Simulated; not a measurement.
BeCl$_{2}$ in the program, relaxation

Input:

```yaml
crystal:
  lattice:
    - [0.0, 0.0, 5.311181]
    - [5.336094, 0.0, 0.0]
    - [2.668047, 4.984921, -2.655591]
  atoms:
    - { symbol: Cl, position: [0.11501, 0.09919, 0.23002] }
    - { symbol: Cl, position: [0.88499, 0.90081, 0.76998] }
    - { symbol: Cl, position: [0.38499, 0.32921, 0.76998] }
    - { symbol: Cl, position: [0.61501, 0.67079, 0.23002] }
    - { symbol: Be, position: [0.25, 0.0, 0.0] }
    - { symbol: Be, position: [0.75, 0.0, 0.0] }
  symmetry: { tolerance: 0.0003 }
kpoints:
  mp_grid: { grid: [5, 5, 5], shift: [0, 0, 0] }
magnetization:
  spin_polarized: false
scf:
  occupations: { method: fermi_dirac }
  lower_state_search: "off"
hamiltonian:
  pseudopotentials: { kind: paw }
  xc: pbe
basis:
  ecutwfc: 420
  fft_grid_basis: typed
relax:
  max_steps: 40
  cell: { p_target: 0.0 }
output:
  forces: true
  stress: true
  eigenvalues: true
  bader: true
  populations: true
  elf: true
  write_potential: true
  volumetric_format: npy
  dos:
    e_range: [-12, 8]
    de: 0.05
    projected: { site_lists: { Be: [Be], Cl: [Cl] } }
  write_density: true
checkpoint:
  read: saved_state
```

Launch command:

```bash
dft run input.yaml --threads 2 --pin off --max-ram 3584MiB --backend cpu --events-out ev --progress --plain --runs-dir out
```

Origin of the cell: a known structure type with other elements, at an estimated volume, so it need not be a known compound.

The smearing width isn't typed, so it takes its default of 0.1 eV.

The saved state is a converged single point of the same cell.

Output (shortened):

```
SCF iter   1: F=—  HF=-4511.933951 eV  Δρ=2.38e-4  dr2=1.10e-4
SCF iter   2: F=—  HF=-4511.934063 eV  Δρ=1.08e-4  dr2=2.19e-5
SCF iter   3: F=—  HF=-4511.934085 eV  Δρ=3.73e-5  dr2=2.95e-6
SCF iter   4: F=-4511.934094 eV  HF=-4511.934094 eV  Δρ=6.17e-6  dr2=4.39e-8
relax step   1: F+E_penalty+E_count = -4511.934094 eV  Δ(F+E_penalty+E_count) = +0.000e0 eV  max|allowed force component| = 6.848e-1 eV/Å  Δτ_max = 0.0000 Å  P = -2.523 GPa  Ω = 141.277 Å³  ( […]
relax step   2: F+E_penalty+E_count = -4512.111761 eV  Δ(F+E_penalty+E_count) = -1.777e-1 eV  max|allowed force component| = 1.165e-1 eV/Å  Δτ_max = 0.1252 Å  P = -0.653 GPa  Ω = 153.956 Å³ […]
relax step   3: F+E_penalty+E_count = -4512.141525 eV  Δ(F+E_penalty+E_count) = -2.976e-2 eV  max|allowed force component| = 8.179e-2 eV/Å  Δτ_max = 0.0414 Å  P = +0.364 GPa  Ω = 158.388 Å³ […]
relax step   4: F+E_penalty+E_count = -4512.148497 eV  Δ(F+E_penalty+E_count) = -6.973e-3 eV  max|allowed force component| = 4.515e-2 eV/Å  Δτ_max = 0.0156 Å  P = +0.160 GPa  Ω = 162.699 Å³ […]
relax step   5: F+E_penalty+E_count = -4512.153805 eV  Δ(F+E_penalty+E_count) = -5.308e-3 eV  max|allowed force component| = 8.783e-3 eV/Å  Δτ_max = 0.0230 Å  P = +0.058 GPa  Ω = 168.709 Å³ […]
relax step   6: F+E_penalty+E_count = -4512.154020 eV  Δ(F+E_penalty+E_count) = -2.147e-4 eV  max|allowed force component| = 1.982e-3 eV/Å  Δτ_max = 0.0076 Å  P = +0.013 GPa  Ω = 170.678 Å³ […]
relax step   7: F+E_penalty+E_count = -4512.158355 eV  Δ(F+E_penalty+E_count) = -4.335e-3 eV  max|allowed force component| = 1.459e-3 eV/Å  Δτ_max = 0.0000 Å  P = +0.051 GPa  Ω = 170.678 Å³  stress off target by 7.11e-2 GPa […]
relax step   8: F+E_penalty+E_count = -4512.159358 eV  Δ(F+E_penalty+E_count) = -1.003e-3 eV  max|allowed force component| = 5.726e-3 eV/Å  Δτ_max = 0.0182 Å  P = +0.038 GPa  Ω = 175.105 Å³ […]
relax step   9: F+E_penalty+E_count = -4512.159504 eV  Δ(F+E_penalty+E_count) = -1.458e-4 eV  max|allowed force component| = 1.482e-4 eV/Å  Δτ_max = 0.0104 Å  P = +0.004 GPa  Ω = 177.903 Å³ […]
relax step  10: F+E_penalty+E_count = -4512.159488 eV  Δ(F+E_penalty+E_count) = +1.577e-5 eV  max|allowed force component| = 1.486e-4 eV/Å  Δτ_max = 0.0026 Å  P = -0.000 GPa  Ω = 178.580 Å³ […]
relax step  11: F+E_penalty+E_count = -4512.159773 eV  Δ(F+E_penalty+E_count) = -2.850e-4 eV  max|allowed force component| = 1.613e-4 eV/Å  Δτ_max = 0.0000 Å  P = -0.000 GPa  Ω = 178.580 Å³  stress off target by 4.61e-3 GPa […]
SCF 11 converged in 5 iterations: F = -4512.159773 eV  dr2 = 3.07e-11
basis re-selected at this cell: Δ(F+E_penalty+E_count) = -2.850e-4 eV, ΔP = +0.000 GPa vs the last step (what re-selecting the basis moved, of the pressure what is left beyond the Pulay corre […]
SCF converged after 5 iterations
Free energy (F): -4512.159773 eV
Harris-Foulkes:  -4512.159773 eV  (|F-HF|=6.64e-11)
Internal energy: -4512.159773 eV  (E = F + TS)
E sigma→0 (E₀):  -4512.159773 eV
Fermi energy:    1.544895 eV
--- Per-component energies (eV) ---
  E_band       = -203.975105
  E_kinetic    = 683.013080
  E_local      = -1579.917875  (includes V_loc(G=0)·N_el)
  E_nonlocal   = 122.799616
  E_hartree    = 543.899775
  E_xc         = -466.407882
  E_vxc        = -527.463259  (∫ρ·V_xc dr)
  E_paw        = -2756.188830  (= ΣΔE_a)
  E_vpaw       = 9.793482  (= ΣTr[D̂ρ^β])
  E_aug_tail   = 0.000355  (compensation charges beyond the density's cutoff)
  E_ewald      = -1059.358012
  E_smearing   = -0.000000  (= −TS)
  Σ components = -4512.159773   (vs F -4512.159773, Δ=0.00e0)
--- Forces (eV/Å), atoms counted from 1 ---
  atom   1  Cl    -0.000136    -0.000161     0.000000
  atom   2  Cl     0.000136     0.000161    -0.000000
  atom   3  Cl    -0.000136     0.000161    -0.000000
  atom   4  Cl     0.000136    -0.000161     0.000000
  atom   5  Be     0.000000     0.000000     0.000000
  atom   6  Be     0.000000    -0.000000    -0.000000
  max |Σ_I F_I| component: 1.73e-18 eV/Å
--- Stress (GPa, compression-positive) ---
        0.004611      -0.000000      -0.000000
       -0.000000      -0.003787       0.000000
       -0.000000       0.000000      -0.001971
  P = ⅓ Tr σ = -0.0004 GPa (-0.004 kbar)
--- Relaxed structure (9 steps of the walk, 9 accepted, 2 SCFs on fresh bases) ---
  F+E_penalty+E_count = -4512.159773 eV   max|allowed force component| = 1.613e-4 eV/Å   (the final SCF, on the basis selected at the relaxed cell)
  cell:  # Å, volume = 178.5802 Å³
    - [0.0, 2.633e-7, 5.251536]
    - [6.076117, 0.0, 0.0]
    - [3.038058, 5.596556, -2.625768]
  atoms:
    - { symbol: Cl, position: [0.098311, 0.082618, 0.196622] }
    - { symbol: Cl, position: [0.901689, 0.917382, 0.803378] }
    - { symbol: Cl, position: [0.401689, 0.279240, 0.803378] }
    - { symbol: Cl, position: [0.598311, 0.720760, 0.196622] }
    - { symbol: Be, position: [0.25, -1.437e-18, 1.667e-19] }
    - { symbol: Be, position: [0.750000, -1.437e-18, 1.667e-19] }
--- Löwdin populations: 6 sites ---
  site symbol       q [e]
     0     Cl      7.5745
     1     Cl      7.5745
     2     Cl      7.5745
     3     Cl      7.5745
     4     Be      0.5236
     5     Be      0.5236
  spilling = 0.020462 (of n_electrons = 32.000000)
--- Bader charges: 6 sites ---
  site symbol  charge [e]  shift [e]
     0     Cl     -0.8420     0.0000
     1     Cl     -0.8420     0.0000
     2     Cl     -0.8420     0.0000
     3     Cl     -0.8420     0.0000
     4     Be      1.6841     0.0000
     5     Be      1.6841     0.0000
  estimated error of the sums over rays = 1.9e-4 e
```

The starting structure.

Space group Ibam (No. 72); the run's cell has a = 5.311 Å, b = 5.336 Å, c = 6.247 Å, α = 64.72°, β = 115.16°, γ = 90.00°. Shortest distances: Be–Cl 2.09 Å, Be–Be 2.66 Å, Cl–Cl 3.24 Å.

The relaxed structure.

Space group Ibam (No. 72); the run's cell has a = 5.252 Å, b = 6.076 Å, c = 6.888 Å, α = 63.83°, β = 112.41°, γ = 90.00°. Shortest distances: Be–Cl 2.04 Å, Be–Be 2.63 Å, Cl–Cl 3.11 Å.

```yaml
Free_energy_lowered_by: 37.6 meV/atom
Volume_change: 26.40 %
Final_pressure: 0.00 GPa
Relaxation_steps_listed: 11
Formation_energy_elements_under_the_same_functional_gases_as_molecules_uncorrected: -1.475 eV/atom
Gap_on_the_mesh: 6.24 eV
```

Caveats: no dispersion correction, so spacings can come out too large where layers or molecules are weakly bound; the relaxation held the start's symmetry, so the end may be a saddle point.

It ran for 58 s of wall time on 2 CPU thread(s) of a shared host, from a saved density.
